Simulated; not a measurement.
**ScAs and LuAs in the rock salt type**

Theory: DFT PBE, scalar-relativistic, plane waves, PAW. All cells share a 420 eV cutoff and Γ-centred k meshes spaced about 0.3 Å⁻¹ or finer (0.25 for metals, 2π included). No spin polarisation.

Energies over the elements count from the elements' standard structures at the same level, with no fitted energy shifts.

ScAs in the rock salt type (Fm-3m (No. 225); COD) has a = 5.483 Å, 20.61 Å³/atom, shortest distance 2.74 Å (Sc–As), formation energy -1.38 eV/atom, no gap on its mesh:

```
CELL_PARAMETERS angstrom
0.00000 2.74164 2.74164
2.74164 0.00000 2.74164
2.74164 2.74164 0.00000
ATOMIC_POSITIONS crystal
Sc 0.00000 0.00000 0.00000
As 0.50000 0.50000 0.50000
```

Question: Predict cell, gap and energy of LuAs in the same type.

Answer: LuAs (Materials Project) has a = 5.697 Å, 23.12 Å³/atom, shortest distance 2.85 Å (Lu–As), formation energy -1.44 eV/atom, no gap on its mesh. The volume per atom changes by +12.2 % and the formation energy by -0.05 eV/atom (from unrounded values). The covalent radius goes from 1.70 Å (Sc) to 1.87 Å (Lu), a change of +0.17 Å, and the shortest distance changes by +0.11 Å; the electronegativity goes from 1.36 to 1.27.

```cif
data_structure
_symmetry_space_group_name_H-M 'P 1'
_symmetry_Int_Tables_number 1
_cell_length_a 4.0286
_cell_length_b 4.0286
_cell_length_c 4.0286
_cell_angle_alpha 60.000
_cell_angle_beta 60.000
_cell_angle_gamma 60.000
_cell_volume 46.23
loop_
_atom_site_label
_atom_site_type_symbol
_atom_site_fract_x
_atom_site_fract_y
_atom_site_fract_z
_atom_site_occupancy
Lu1 Lu 0.50000 0.50000 0.50000 1
As1 As 0.00000 0.00000 0.00000 1
```

The reference form of As is held partly by dispersion forces, which this level lacks. Whether either cell is stable depends on other phases, which aren't compared here.
